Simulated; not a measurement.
Input

```yaml
crystal:
  lattice:
    - [0.0, 2.8347750763, 2.8347750763]
    - [2.8347750763, 0.0, 2.8347750763]
    - [2.8347750763, 2.8347750763, 0.0]
  atoms:
    - { symbol: Pt, position: [0.125, 0.125, 0.125] }
    - { symbol: Pt, position: [0.875, 0.875, 0.875] }
hamiltonian:
  xc: rpbe
  pseudopotentials:
    kind: paw
    paw:
      Pt: "pseudopotentials/Pt.paw"
basis:
  ecutwfc: 420
  fft_grid_basis: typed
kpoints:
  mp_grid: { grid: [11, 11, 11], shift: [0, 0, 0] }
magnetization:
  spin_polarized: false
scf:
  occupations: { method: fermi_dirac, width: 0.1 }
  lower_state_search: "off"
output:
  stress: true
```

Terminal output

```
Engine: dft, aarch64-unknown-linux-gnu
Pseudopotentials: kind: paw
Pseudopotential: Pt, paw, valence charge 18, recommended cutoff 420 eV (normal) 
Functional definition: RPBE
  parameter kappa = 0.804
  parameter beta = 0.06672455060314922
  exchange = rpbe_x(kappa = kappa, mu = beta*pi^2/3)
  correlation = pbe_c(beta = beta)
Crystal: 2 atoms, lattice volume = 45.560 Å³
Basis set: ecut = 420 eV, 893 PW (Γ)
Bands: 22, of which v1, the nominal top of the filled ones, is band 18 counted from 1 (17 counted from 0)
Symmetry: 48 space group operations
Space group: Fd-3m (ITA 227), of the structure as read, at distance tolerance 3.6e-5 Å
k-points: 56 of 1331
Non-local potential: Pt, projectors of the file, l = 0: 3, l = 1: 2, l = 2: 2, l = 3: 1
PAW form: soft (Blöchl's): semilocal exchange-correlation on the pseudo side does not see the compensation charge
PAW frozen core: Pt, regenerated for the run's functional, and the local potential with it (the file was generated under x = pbe(κ = 0.804, μ = 0.2195149727645171), c = pbe(β = 0.06672455060314922))
PAW one-centre angular grid: Pt, 590 points (default); XC on 64 Gauss nodes
Initial density: superposition of atomic densities (neutral atoms: chi_scale 0, normalization atom), corrected by the library's trained network
Initial wavefunctions: pseudopotential atomic-orbital guess
Functional: x = rpbe, c = pbe(β = 0.06672455060314922)
SCF iter   1: F=—  HF=-25071.577458 eV  |F-HF|=—  |Δ(HF+E_count)|=         —  Δρ=4.34e-3  dr2=2.57e-3  ethr=1.77e-3  ⟨swp⟩=5.2  Hψ=5143  notcnv=0
SCF iter   2: F=—  HF=-25071.582404 eV  |F-HF|=—  |Δ(HF+E_count)|=   4.95e-3  Δρ=1.20e-3  dr2=4.48e-4  ethr=7.15e-6  ⟨swp⟩=3.0  Hψ=3074  notcnv=0
SCF iter   3: F=—  HF=-25071.582449 eV  |F-HF|=—  |Δ(HF+E_count)|=   4.50e-5  Δρ=3.42e-4  dr2=5.52e-5  ethr=1.25e-6  ⟨swp⟩=2.0  Hψ=2046  notcnv=0
SCF iter   4: F=—  HF=-25071.582474 eV  |F-HF|=—  |Δ(HF+E_count)|=   2.54e-5  Δρ=7.02e-5  dr2=1.45e-6  ethr=1.53e-7  ⟨swp⟩=2.0  Hψ=1788  notcnv=0
iter 5 did not close the SCF: its close was put off for the readings that it lacked (scf_convergence_deferred on its scf_iter line)
SCF iter   5: F=-25071.582479 eV  HF=-25071.582479 eV  |F-HF|=1.74e-7  |Δ(HF+E_count)|=   4.83e-6  Δρ=1.40e-5  dr2=6.10e-8  ethr=4.03e-9  ⟨swp⟩=2.0  Hψ=1833  notcnv=0
SCF iter   6: F=-25071.582479 eV  HF=-25071.582479 eV  |F-HF|=1.47e-9  |Δ(HF+E_count)|=   2.33e-7  Δρ=8.53e-7  dr2=1.94e-10  ethr=1.69e-10  ⟨swp⟩=2.1  Hψ=4341  notcnv=0
SCF 1 converged in 6 iterations: F = -25071.582479 eV  dr2 = 1.94e-10
SCF converged after 6 iterations
Free energy (F): -25071.582479 eV
Harris-Foulkes:  -25071.582479 eV  (|F-HF|=1.47e-9)
Internal energy: -25071.436773 eV  (E = F + TS)
E sigma→0 (E₀):  -25071.509626 eV
Entropy (-TS):   -0.145706 eV (-72.853 meV/atom)
Fermi energy:    13.884730 eV
--- Per-component energies (eV) ---
  E_band       = -596.139811
  E_kinetic    = 1275.463277
  E_local      = -4619.169825  (includes V_loc(G=0)·N_el)
  E_nonlocal   = 399.327401
  E_hartree    = 1764.766026
  E_xc         = -522.459202
  E_vxc        = -602.944455  (∫ρ·V_xc dr)
  E_paw        = -18936.482384  (= ΣΔE_a)
  E_vpaw       = -578.348936  (= ΣTr[D̂ρ^β])
  E_aug_tail   = 0.000387  (compensation charges beyond the density's cutoff)
  E_ewald      = -4432.807811
  E_core_change = -0.074643  (= ΣΔE_core)
  E_smearing   = -0.145706  (= −TS)
  E_closure    = -0.000000  (closes the sum)
  Σ components = -25071.582479   (vs F -25071.582479, Δ=0.00e0)
--- Stress (GPa, compression-positive) ---
       10.646543      -0.000000      -0.000000
       -0.000000      10.646543       0.000000
        0.000000       0.000000      10.646543
  P = ⅓ Tr σ = 10.6465 GPa (106.465 kbar)
```

Timing: the RPBE equation of state behind this (2 atoms in its input) took 1.4 s of wall time on 2 threads of Arm Neoverse V1. The host was shared, and the program was a development build.
